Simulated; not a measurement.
**Equation of state of lutetium, hcp**

All numbers below come from DFT, revPBE, plane waves (420 eV) with PAW, scalar-relativistic. The PAW files were generated under PBE, with cores re-solved for the functional.

The cell is scaled uniformly from the relaxed one, with fractional coordinates and shape fixed. Energies are extrapolated to zero smearing, pressures are those at the given smearing. Magnetic state: spin not included.

```json
{"V (Å³/atom)": "26.555", "E − E₀ (meV/atom)": "67.3", "P (GPa)": "6.83"}
{"V (Å³/atom)": "27.762", "E − E₀ (meV/atom)": "27.3", "P (GPa)": "4.14"}
{"V (Å³/atom)": "28.969", "E − E₀ (meV/atom)": "5.9", "P (GPa)": "1.89"}
{"V (Å³/atom)": "30.176", "E − E₀ (meV/atom)": "0.0", "P (GPa)": "0.01"}
{"V (Å³/atom)": "31.383", "E − E₀ (meV/atom)": "7.2", "P (GPa)": "-1.58"}
{"V (Å³/atom)": "32.590", "E − E₀ (meV/atom)": "25.3", "P (GPa)": "-2.90"}
{"V (Å³/atom)": "33.798", "E − E₀ (meV/atom)": "52.5", "P (GPa)": "-4.02"}
```

Problem. Fit a third-order Birch-Murnaghan equation.

Solution. V₀ = 30.08 Å³/atom, B₀ = 44 GPa, B₀′ = 3.4.

Time and hardware: 7 timed runs behind this (revPBE equation of state; inputs of 2 atoms) took 5.1 to 6.7 s of wall time each (median 6.3 s), on 4 threads (processor not recorded). The program was a development build.
